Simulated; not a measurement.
## Structure optimisation: hafnium, dhcp

The calculation used an electronic-structure code, DFT, PBE, plane waves (420 eV) with PAW, scalar-relativistic.

k-point mesh 11×11×3, Fermi-Dirac smearing 0.1 eV, no spin polarisation. Cell and atoms relax.

Starting structure:

```yaml
crystal:
  lattice:
    - [3.1631972627, 0.0, 0.0]
    - [-1.5815986313, 2.7394091867, 0.0]
    - [0.0, 0.0, 10.3310022599]
  atoms:
    - { symbol: Hf, position: [0.0, 0.0, 0.0] }
    - { symbol: Hf, position: [0.0, 0.0, 0.5] }
    - { symbol: Hf, position: [0.3333333333, 0.6666666667, 0.25] }
    - { symbol: Hf, position: [0.6666666667, 0.3333333333, 0.75] }
hamiltonian:
  xc: pbe
  pseudopotentials:
    kind: paw
    paw:
      Hf: "pseudopotentials/Hf.paw"
basis:
  ecutwfc: 420
  fft_grid_basis: typed
kpoints:
  mp_grid: { grid: [11, 11, 3], shift: [0, 0, 0] }
magnetization:
  spin_polarized: false
scf:
  occupations: { method: fermi_dirac, width: 0.1 }
relax:
  max_steps: 60
  f_tol: 0.01
  cell: {}
```

Question: The pressure at the start is 1.4 GPa. By how much does the volume change?

Answer: From 22.38 to 22.68 Å³ per atom, 1.4 %. The final cell has a = 3.200 Å, c = 10.234 Å (c/a = 3.198).

Question: How much energy does the relaxation gain?

Answer: 4.0 meV per atom.

Path of the relaxation (the plane waves are chosen anew near the end, which can shift the energy a little):

```tsv
step	E − E(final) (meV/atom)	V (Å³/atom)	P (GPa)	max force (eV/Å)
0	3.96	22.380	1.43	0.000
1	3.89	23.152	-2.07	0.000
2	0.10	22.703	-0.09	0.000
3	0.09	22.684	0.00	0.000
4	0.00	22.684	0.00	0.000
```

Time and hardware: the PBE relaxation behind this (4 atoms in its input) took 76 s (wall time) on one thread (processor not recorded). The program was a development build.
